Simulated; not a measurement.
# Dielectric response of SiC (10-10) films, part 3 of 5

How well do thin wurtzite SiC (10-10) films screen a perpendicular field?

Plane-wave DFT, PBE, built-in PAW (the session's first sound run).

So far. Step 9 (Response with the atoms relaxed, 12 atoms, units 3): The induced dipole is that of a conductor 8.15 Å thick. Step 10 (Relaxing the film, 16 atoms, units 4): The gap is 1.47 eV, with the valence edge 5.52 eV and the conduction edge 4.06 eV under the upper vacuum level.

**11. The relaxed film, single point, 16 atoms, units 4**

The next thickness, treated alike, so that differences show the interior and the faces cancel.

Input file input.yaml:

```yaml
crystal:
  lattice:
    - [3.08, 0.0, 0.0]
    - [0.0, 5.05, 0.0]
    - [0.0, 0.0, 26.8911941455]
  atoms:
    - { symbol: Si, position: [0.0, 0.0225947801, 0.3431579667] }
    - { symbol: C, position: [0.0, 0.3645809269, 0.3368241376] }
    - { symbol: Si, position: [0.5, 0.4900511729, 0.3644260165] }
    - { symbol: C, position: [0.5, 0.8644227077, 0.3658191603] }
    - { symbol: Si, position: [0.5, 0.0040518839, 0.4342306521] }
    - { symbol: C, position: [0.5, 0.3779887572, 0.4336672179] }
    - { symbol: Si, position: [0.0, 0.4998165546, 0.4664495454] }
    - { symbol: C, position: [0.0, 0.876493221, 0.466491532] }
    - { symbol: Si, position: [0.0, -0.0001834514, 0.5335504543] }
    - { symbol: C, position: [0.0, 0.3764932126, 0.5335084683] }
    - { symbol: Si, position: [0.5, 0.5040518867, 0.5657693471] }
    - { symbol: C, position: [0.5, 0.8779887604, 0.5663327826] }
    - { symbol: Si, position: [0.5, -0.0099488297, 0.6355739828] }
    - { symbol: C, position: [0.5, 0.3644227056, 0.6341808401] }
    - { symbol: Si, position: [0.0, 0.5225947806, 0.6568420338] }
    - { symbol: C, position: [0.0, 0.8645809308, 0.6631758626] }
kpoints:
  mp_grid: { grid: [8, 6, 1] }
hamiltonian:
  xc: pbe
scf:
  occupations: { method: fixed }
  convergence: { dr2_threshold: 1.0e-09 }
efield:
  axis: 3
  dipole_correction: true
  ramp_position: 0.97
  ramp_width: 0.06
output:
  eigenvalues: true
  write_potential: true
  write_density: true
  volumetric_format: npy
  elf: true
```

Launch:

```sh
> dft run input.yaml --threads 4 --pin off --max-ram 8192MiB --backend cpu --events-out ev --progress --plain --runs-dir out
```

Numbers of over 12 decimals in the logs are rounded to 6 here.

What it wrote:

```text
[...]
Crystal: 16 atoms, lattice volume = 418.266 Å³
Basis set: ecut = 420 eV, 8167 PW (Γ)
Bands: 48, of which v1, the nominal top of the filled ones, is band 32 counted from 1 (31 counted from 0)
Symmetry: 2 space group operations
k-points: 20 of 48 (time reversal used)
[...]
k-point 1: bands = [... 28 lower, -0.2381, -0.0333, 0.2052, 0.3417, 3.0320, 3.1596, 3.4297, 3.9284, ... 12 higher]
  k-point 2: bands = [... 28 lower, -0.5499, -0.1106, -0.0685, 0.2513, 2.8479, 2.9115, 3.7060, 3.7434, ... 12 higher]
  k-point 19: bands = [... 28 lower, -1.5681, -1.5681, 0.1472, 0.1472, 1.9856, 1.9856, 4.1548, 4.1548, ... 12 higher]
[key lines of the parts left out:]
SCF converged after 11 iterations
Free energy (F): -7092.604961 eV
Fermi energy:    0.490995 eV
Dipole field:    D = 0.000001 V/Å  (p = 0.000003 e·Å, saw-weighted, corrected)
Work function:   Φ+ = 5.5247 eV   Φ− = 5.5248 eV
```

Elapsed: 21 s, on 4 threads of Arm Neoverse V1, shared host; peak memory 0.97 GiB.

The gap is 1.47 eV, with the valence edge 5.52 eV and the conduction edge 4.06 eV under the upper vacuum level.

**12. Single point, 16 atoms, units 4, field 0.05 V/Å**

input.yaml, as its differences from that of step 11:

```diff
@@ -28,3 +28,3 @@
   occupations: { method: fixed }
-  convergence: { dr2_threshold: 1.0e-09 }
+  convergence: { dr2_threshold: 1.0e-10 }
 efield:
@@ -34,4 +34,4 @@
   ramp_width: 0.06
+  amplitude: 0.05
 output:
-  eigenvalues: true
   write_potential: true
@@ -39,2 +39 @@
   volumetric_format: npy
-  elf: true
```

What it wrote:

```text
[...]
Crystal: 16 atoms, lattice volume = 418.266 Å³
Basis set: ecut = 420 eV, 8167 PW (Γ)
Bands: 48, of which v1, the nominal top of the filled ones, is band 32 counted from 1 (31 counted from 0)
Symmetry: 2 space group operations
k-points: 20 of 48 (time reversal used)
[...]
k-point 0: bands = [... 28 lower, -0.0510, 0.1181, 0.3312, 0.4921, 3.0293, 3.2228, 3.4041, 4.0714, ... 12 higher]
  k-point 1: bands = [... 28 lower, -0.2383, -0.0347, 0.2054, 0.3430, 3.0247, 3.1662, 3.4293, 3.9284, ... 12 higher]
  k-point 2: bands = [... 28 lower, -0.5501, -0.1103, -0.0702, 0.2528, 2.8348, 2.9241, 3.7046, 3.7442, ... 12 higher]
  k-point 19: bands = [... 28 lower, -1.5783, -1.5580, 0.1216, 0.1724, 1.9609, 2.0101, 4.1523, 4.1567, ... 12 higher]
[key lines of the parts left out:]
SCF converged after 14 iterations
Free energy (F): -7092.606049 eV
Fermi energy:    0.492434 eV
Dipole field:    D = 0.018818 V/Å  (p = 0.043496 e·Å, saw-weighted, corrected)
```

Elapsed: 23 s, on 4 threads; peak memory 0.96 GiB.

The dipole is 0.0435 e·Å, and the gap on the mesh 1.463 eV.

**13. Single point, 16 atoms, units 4, field -0.05 V/Å**

input.yaml, as its differences from that of step 12:

```diff
@@ -34,3 +34,3 @@
   ramp_width: 0.06
-  amplitude: 0.05
+  amplitude: -0.05
 output:
```

What it wrote:

```text
[...]
Crystal: 16 atoms, lattice volume = 418.266 Å³
Basis set: ecut = 420 eV, 8167 PW (Γ)
Bands: 48, of which v1, the nominal top of the filled ones, is band 32 counted from 1 (31 counted from 0)
Symmetry: 2 space group operations
k-points: 20 of 48 (time reversal used)
[...]
k-point 0: bands = [... 28 lower, -0.0510, 0.1181, 0.3312, 0.4921, 3.0293, 3.2228, 3.4041, 4.0714, ... 12 higher]
  k-point 1: bands = [... 28 lower, -0.2383, -0.0347, 0.2054, 0.3430, 3.0247, 3.1662, 3.4293, 3.9284, ... 12 higher]
  k-point 2: bands = [... 28 lower, -0.5501, -0.1103, -0.0702, 0.2528, 2.8349, 2.9241, 3.7046, 3.7442, ... 12 higher]
  k-point 19: bands = [... 28 lower, -1.5783, -1.5580, 0.1216, 0.1724, 1.9609, 2.0101, 4.1523, 4.1567, ... 12 higher]
[key lines of the parts left out:]
SCF converged after 14 iterations
Free energy (F): -7092.606049 eV
Fermi energy:    0.492434 eV
Dipole field:    D = -0.018818 V/Å  (p = -0.043496 e·Å, saw-weighted, corrected)
```

The job ended after 23 s (4 threads; peak memory 0.96 GiB; 91 s of CPU time).

The dipole is -0.0435 e·Å, and the gap on the mesh 1.463 eV.

**14. Response with the atoms held, 16 atoms, units 4**

This step: plane-wave DFT, PBE, built-in PAW; response to a field along the normal, atoms held.

Local field over the applied field, running mean. From the potentials at -0.05 and 0.05 V/Å; running mean over 2.667 Å, taken twice. Table of local field over applied field by z:

z (Å), local field over applied field and a bar from the least value:
```
      4.5      0.994 ##############################
      5.0      0.985 ##############################
      5.5      0.965 #############################
      6.0      0.924 ############################
      6.5      0.855 #########################
      7.0      0.756 ######################
      7.5      0.631 ##################
      8.0      0.494 #############
      8.5      0.362 #########
      9.0      0.254 #####
      9.5      0.177 ##
     10.0      0.132 #
     10.5      0.113 
     11.0      0.110 
     11.5      0.114 
     12.0      0.117 
     12.5      0.121 
     13.0      0.123 
     13.5      0.123 
     14.0      0.123 
     14.5      0.120 
     15.0      0.117 
     15.5      0.113 
     16.0      0.110 
     16.5      0.115 
     17.0      0.139 #
     17.5      0.191 ###
     18.0      0.275 ######
     18.5      0.389 #########
     19.0      0.524 ##############
     19.5      0.660 ###################
     20.0      0.780 #######################
     20.5      0.872 ##########################
     21.0      0.935 ############################
     21.5      0.971 #############################
     22.0      0.988 ##############################
     22.5      0.995 ##############################
```

The induced dipole is that of a conductor 10.12 Å thick.

**15. Relaxation, 24 atoms, units 6**

This step: plane-wave DFT, PBE, built-in PAW.

System of this step: SiC (10-10), 6 units. The cell holds 24 atoms: 12 Si and 12 C. Cell: a = 3.080 Å, b = 5.050 Å, c = 32.226 Å, α = 90.0°, β = 90.0°, γ = 90.0°. It derives from SiC (wurtzite SiC). Vacuum lies along c.

The next thickness, treated alike, so that differences show the interior and the faces cancel.

Input file input.yaml:

```yaml
crystal:
  lattice:
    - [3.08, 0.0, 0.0]
    - [0.0, 5.05, 0.0]
    - [0.0, 0.0, 32.2259106328]
  atoms:
    - { symbol: Si, position: [0.0, 0.0, 0.2792783764] }
    - { symbol: C, position: [0.0, 0.375, 0.2792783764] }
    - { symbol: Si, position: [0.5, 0.5, 0.3068685794] }
    - { symbol: C, position: [0.5, 0.875, 0.3068685794] }
    - { symbol: Si, position: [0.5, 0.0, 0.3620489853] }
    - { symbol: C, position: [0.5, 0.375, 0.3620489853] }
    - { symbol: Si, position: [0.0, 0.5, 0.3896391882] }
    - { symbol: C, position: [0.0, 0.875, 0.3896391882] }
    - { symbol: Si, position: [0.0, 0.0, 0.4448195941] }
    - { symbol: C, position: [0.0, 0.375, 0.4448195941] }
    - { symbol: Si, position: [0.5, 0.5, 0.4724097971] }
    - { symbol: C, position: [0.5, 0.875, 0.4724097971] }
    - { symbol: Si, position: [0.5, 0.0, 0.5275902029] }
    - { symbol: C, position: [0.5, 0.375, 0.5275902029] }
    - { symbol: Si, position: [0.0, 0.5, 0.5551804059] }
    - { symbol: C, position: [0.0, 0.875, 0.5551804059] }
    - { symbol: Si, position: [0.0, 0.0, 0.6103608118] }
    - { symbol: C, position: [0.0, 0.375, 0.6103608118] }
    - { symbol: Si, position: [0.5, 0.5, 0.6379510147] }
    - { symbol: C, position: [0.5, 0.875, 0.6379510147] }
    - { symbol: Si, position: [0.5, 0.0, 0.6931314206] }
    - { symbol: C, position: [0.5, 0.375, 0.6931314206] }
    - { symbol: Si, position: [0.0, 0.5, 0.7207216236] }
    - { symbol: C, position: [0.0, 0.875, 0.7207216236] }
kpoints:
  mp_grid: { grid: [8, 6, 1] }
hamiltonian:
  xc: pbe
scf:
  occupations: { method: fixed }
  convergence: { dr2_threshold: 1.0e-09 }
efield:
  axis: 3
  dipole_correction: true
  ramp_position: 0.97
  ramp_width: 0.06
relax:
  f_tol: 0.003
  max_steps: 100
output:
  write_potential: true
  write_density: true
  volumetric_format: npy
```

What it wrote:

```text
[...]
Crystal: 24 atoms, lattice volume = 501.242 Å³
Basis set: ecut = 420 eV, 9773 PW (Γ), exchange–correlation on 48×72×432 points (8 copies of the dense FFT grid, shifted against one another)
Bands: 72, of which v1, the nominal top of the filled ones, is band 48 counted from 1 (47 counted from 0)
Symmetry: 2 space group operations
[...]
- { symbol: Si, position: [0.0, -0.00147695, 0.611110] }
    - { symbol: C, position: [0.0, 0.375786, 0.611061] }
    - { symbol: Si, position: [0.5, 0.503772, 0.638092] }
    - { symbol: C, position: [0.5, 0.877538, 0.638634] }
    - { symbol: Si, position: [0.5, -0.010843, 0.696323] }
    - { symbol: C, position: [0.5, 0.363653, 0.695109] }
    - { symbol: Si, position: [0.0, 0.521830, 0.714093] }
    - { symbol: C, position: [0.0, 0.863786, 0.719406] }
[key lines of the parts left out:]
SCF converged after 6 iterations
Free energy (F): -10641.208684 eV
Fermi energy:    1.931792 eV
Dipole field:    D = -0.000000 V/Å  (p = -0.000001 e·Å, saw-weighted, corrected)
Work function:   Φ+ = 5.6101 eV   Φ− = 5.6101 eV
```

The job ended after 2.8 min (4 threads; peak memory 1.3 GiB; 11 min of CPU time).

Step by step:

```csv
step,energy less that of the first step (eV),largest force component (eV/Å)
1,0.0000,2.3963
2,-0.8550,1.6592
3,-1.1115,2.1161
4,-1.2302,0.2146
5,-1.2375,0.0292
6,-1.2377,0.0053
7,-1.2377,0.0021
```

Forces are held to the 2 operations that the run works with; a distortion that breaks them can't arise in this run.

The atoms that moved most (Å):

```csv
atom,dx,dy,dz,length
Si23,0.000,0.110,-0.214,0.240
Si1,0.000,0.110,0.214,0.240
Si3,0.000,-0.055,-0.103,0.117
Si21,0.000,-0.055,0.103,0.117
C4,0.000,-0.057,-0.064,0.086
C22,0.000,-0.057,0.064,0.086
C2,0.000,-0.057,0.042,0.071
C24,0.000,-0.057,-0.042,0.071
```

The relaxed structure:

```cif
data_structure
_symmetry_space_group_name_H-M 'P 1'
_symmetry_Int_Tables_number 1
_cell_length_a 3.0800
_cell_length_b 5.0500
_cell_length_c 32.2259
_cell_angle_alpha 90.000
_cell_angle_beta 90.000
_cell_angle_gamma 90.000
_cell_volume 501.24
loop_
_atom_site_label
_atom_site_type_symbol
_atom_site_fract_x
_atom_site_fract_y
_atom_site_fract_z
_atom_site_occupancy
Si1 Si 0.00000 0.02183 0.28591 1
C2 C 0.00000 0.36379 0.28059 1
Si3 Si 0.50000 0.48916 0.30368 1
C4 C 0.50000 0.86365 0.30489 1
Si5 Si 0.50000 0.00377 0.36191 1
C6 C 0.50000 0.37754 0.36137 1
Si7 Si 0.00000 0.49852 0.38889 1
C8 C 0.00000 0.87579 0.38894 1
Si9 Si 0.00000 0.00143 0.44456 1
C10 C 0.00000 0.37710 0.44463 1
Si11 Si 0.50000 0.50055 0.47231 1
C12 C 0.50000 0.87687 0.47219 1
Si13 Si 0.50000 0.00055 0.52769 1
C14 C 0.50000 0.37687 0.52781 1
Si15 Si 0.00000 0.50143 0.55544 1
C16 C 0.00000 0.87710 0.55537 1
Si17 Si 0.00000 0.99852 0.61111 1
C18 C 0.00000 0.37579 0.61106 1
Si19 Si 0.50000 0.50377 0.63809 1
C20 C 0.50000 0.87754 0.63863 1
Si21 Si 0.50000 0.98916 0.69632 1
C22 C 0.50000 0.36365 0.69511 1
Si23 Si 0.00000 0.52183 0.71409 1
C24 C 0.00000 0.86379 0.71941 1
```

Running mean over 2.667 Å of the planar mean; the ramp of the sawtooth is left out. The electron's electrostatic potential energy less the highest filled level by z:

```csv
z (Å),electron's electrostatic potential energy less the highest filled level (eV)
3.5,5.61
4.0,5.61
4.5,5.61
5.0,5.61
5.5,5.60
6.0,5.57
6.5,5.47
7.0,5.06
7.5,3.48
8.0,0.154
8.5,-3.73
9.0,-6.44
9.5,-7.45
10.0,-8.08
10.5,-8.30
11.0,-7.78
11.5,-7.54
12.0,-7.65
12.5,-7.68
13.0,-7.67
13.5,-7.64
14.0,-7.62
14.5,-7.67
15.0,-7.68
15.5,-7.64
16.0,-7.64
16.5,-7.64
17.0,-7.67
17.5,-7.68
18.0,-7.64
18.5,-7.62
19.0,-7.66
19.5,-7.68
20.0,-7.67
20.5,-7.59
21.0,-7.59
21.5,-8.11
22.0,-8.28
22.5,-7.73
23.0,-7.04
23.5,-5.18
24.0,-1.62
24.5,2.14
25.0,4.57
25.5,5.35
26.0,5.54
26.5,5.59
27.0,5.61
27.5,5.61
28.0,5.61
28.5,5.61
```

The relaxation took 7 steps and lowered the energy by 1.2 eV; the largest force on the free atoms ends at 0.0021 eV/Å.

The gap is 1.56 eV, with the valence edge 5.61 eV and the conduction edge 4.05 eV under the upper vacuum level.

**16. Side by side**

Times are for 4 threads of Arm Neoverse V1, shared host. The runs compared:

```csv
no.,units,gap by band count (eV),"ionisation energy, upper face (eV)","electron affinity, upper face (eV)",time,memory (GiB)
1,3,1.416,5.418,4.002,51 s,0.75
2,4,1.467,5.525,4.058,82 s,0.9
3,6,1.555,5.610,4.055,2.8 min,1.3
```

The runs together. Table of valence density, planar mean by z:

```csv
z (Å),3 (e/Å³),4 (e/Å³),6 (e/Å³)
5.0,1.8e-5,1.9e-5,2.0e-5
5.5,6.9e-5,7.2e-5,7.6e-5
6.0,2.6e-4,2.7e-4,2.9e-4
6.5,0.00102,0.00106,0.00111
7.0,0.00395,0.00410,0.00430
7.5,0.0159,0.0164,0.0172
8.0,0.0640,0.0657,0.0687
8.5,0.219,0.222,0.229
9.0,0.462,0.463,0.468
9.5,0.574,0.572,0.569
10.0,0.443,0.440,0.434
10.5,0.268,0.269,0.268
11.0,0.256,0.259,0.263
11.5,0.396,0.396,0.401
12.0,0.535,0.534,0.533
12.5,0.471,0.467,0.462
13.0,0.307,0.308,0.306
13.5,0.238,0.247,0.250
14.0,0.353,0.339,0.343
14.5,0.542,0.501,0.501
15.0,0.540,0.516,0.510
15.5,0.330,0.360,0.357
16.0,0.113,0.243,0.253
16.5,0.0298,0.297,0.296
17.0,0.00739,0.482,0.446
17.5,0.00184,0.571,0.537
18.0,4.8e-4,0.414,0.415
18.5,1.3e-4,0.176,0.276
19.0,3.3e-5,0.0484,0.262
19.5,8.7e-6,0.0123,0.388
20.0,2.3e-6,0.00307,0.528
20.5,6.3e-7,7.9e-4,0.475
21.0,0,2.1e-4,0.315
21.5,0,5.5e-5,0.242
22.0,0,1.4e-5,0.347
22.5,0,3.9e-6,0.530
23.0,0,1.0e-6,0.542
23.5,0,0,0.341
24.0,0,0,0.124
```

**17. The relaxed film, single point, 24 atoms, units 6**

The next thickness, treated alike, so that differences show the interior and the faces cancel.

Input file input.yaml:

```yaml
crystal:
  lattice:
    - [3.08, 0.0, 0.0]
    - [0.0, 5.05, 0.0]
    - [0.0, 0.0, 32.2259106328]
  atoms:
    - { symbol: Si, position: [0.0, 0.0218304488, 0.2859069411] }
    - { symbol: C, position: [0.0, 0.3637861677, 0.2805939005] }
    - { symbol: Si, position: [0.5, 0.4891574318, 0.3036769678] }
    - { symbol: C, position: [0.5, 0.8636528793, 0.3048905088] }
    - { symbol: Si, position: [0.5, 0.0037720378, 0.3619082265] }
    - { symbol: C, position: [0.5, 0.377537803, 0.3613656875] }
    - { symbol: Si, position: [0.0, 0.4985230356, 0.3888902813] }
    - { symbol: C, position: [0.0, 0.8757858605, 0.3889390447] }
    - { symbol: Si, position: [0.0, 0.0014347942, 0.4445627861] }
    - { symbol: C, position: [0.0, 0.3771015519, 0.4446327027] }
    - { symbol: Si, position: [0.5, 0.5005494077, 0.4723112551] }
    - { symbol: C, position: [0.5, 0.8768685001, 0.472185233] }
    - { symbol: Si, position: [0.5, 0.000549411, 0.5276887466] }
    - { symbol: C, position: [0.5, 0.3768685028, 0.5278147671] }
    - { symbol: Si, position: [0.0, 0.5014347981, 0.5554372156] }
    - { symbol: C, position: [0.0, 0.877101556, 0.5553672966] }
    - { symbol: Si, position: [0.0, -0.0014769524, 0.6111097196] }
    - { symbol: C, position: [0.0, 0.3757858731, 0.6110609536] }
    - { symbol: Si, position: [0.5, 0.5037720531, 0.6380917744] }
    - { symbol: C, position: [0.5, 0.8775378178, 0.6386343107] }
    - { symbol: Si, position: [0.5, -0.0108425425, 0.6963230335] }
    - { symbol: C, position: [0.5, 0.3636529031, 0.6951094888] }
    - { symbol: Si, position: [0.0, 0.52183047, 0.7140930596] }
    - { symbol: C, position: [0.0, 0.8637861917, 0.719406099] }
kpoints:
  mp_grid: { grid: [8, 6, 1] }
hamiltonian:
  xc: pbe
scf:
  occupations: { method: fixed }
  convergence: { dr2_threshold: 1.0e-09 }
efield:
  axis: 3
  dipole_correction: true
  ramp_position: 0.97
  ramp_width: 0.06
output:
  eigenvalues: true
  dos: { projected: true, e_range: [-7, 7] }
  write_potential: true
  write_density: true
  volumetric_format: npy
checkpoint:
  write: end6.run
  compress: false
  write_wavefunctions: false
```

What it wrote:

```text
[...]
Crystal: 24 atoms, lattice volume = 501.242 Å³
Basis set: ecut = 420 eV, 9773 PW (Γ)
Bands: 72, of which v1, the nominal top of the filled ones, is band 48 counted from 1 (47 counted from 0)
Symmetry: 2 space group operations
k-points: 20 of 48 (time reversal used)
[...]
k-point 0: bands = [... 44 lower, 1.7195, 1.8117, 1.9110, 1.9318, 4.6117, 4.6550, 4.8471, 5.1499, ... 20 higher]
  k-point 1: bands = [... 44 lower, 1.5813, 1.6409, 1.7595, 1.7946, 4.6038, 4.6221, 4.8935, 5.1381, ... 20 higher]
  k-point 2: bands = [... 44 lower, 1.2501, 1.4984, 1.6257, 1.7218, 4.3883, 4.3984, 5.0619, 5.1309, ... 20 higher]
  k-point 19: bands = [... 44 lower, -0.0369, -0.0369, 1.6789, 1.6789, 3.4870, 3.4870, 5.4604, 5.4604, ... 20 higher]
[key lines of the parts left out:]
SCF converged after 10 iterations
Free energy (F): -10641.208400 eV
Fermi energy:    1.931810 eV
Dipole field:    D = 0.000002 V/Å  (p = 0.000007 e·Å, saw-weighted, corrected)
Work function:   Φ+ = 5.6100 eV   Φ− = 5.6100 eV
```

It took 45 s on 4 threads; peak memory 1.5 GiB.

Running mean over 2.667 Å of the planar mean; the ramp of the sawtooth is left out. The electron's electrostatic potential energy less the highest filled level by z:

z (Å), electron's electrostatic potential energy less the highest filled level (eV) and a bar from the least value:
```
        4       5.61 ##############################
        5       5.61 ##############################
        6       5.57 ##############################
        7       5.06 #############################
        8       0.15 ##################
        9      -6.44 ####
       10      -8.08 
       11      -7.78 #
       12      -7.65 #
       13      -7.67 #
       14      -7.62 #
       15      -7.68 #
       16      -7.64 #
       17      -7.67 #
       18      -7.64 #
       19      -7.66 #
       20      -7.67 #
       21      -7.59 ##
       22      -8.28 
       23      -7.04 ###
       24      -1.62 ##############
       25       4.57 ############################
       26       5.54 ##############################
       27       5.61 ##############################
       28       5.61 ##############################
```

The gap is 1.56 eV, with the valence edge 5.61 eV and the conduction edge 4.05 eV under the upper vacuum level.

(Part 3 of 5 ends here.)

[Logs are printed without paths, hosts, clocks, repeated set-up lines and the standing remarks that a program may print on its own settings, such as how far it seeks lower states.]

[Hosts, paths, dates, database ids (printed as entryN), source tags and the programs' standing remarks are cut or masked in the printed files.]

[Maps of the electrostatic potential energy from the program leave out the sawtooth potential of an applied field or a dipole correction, so their vacuum need not be flat; planar profiles and work functions include it.]
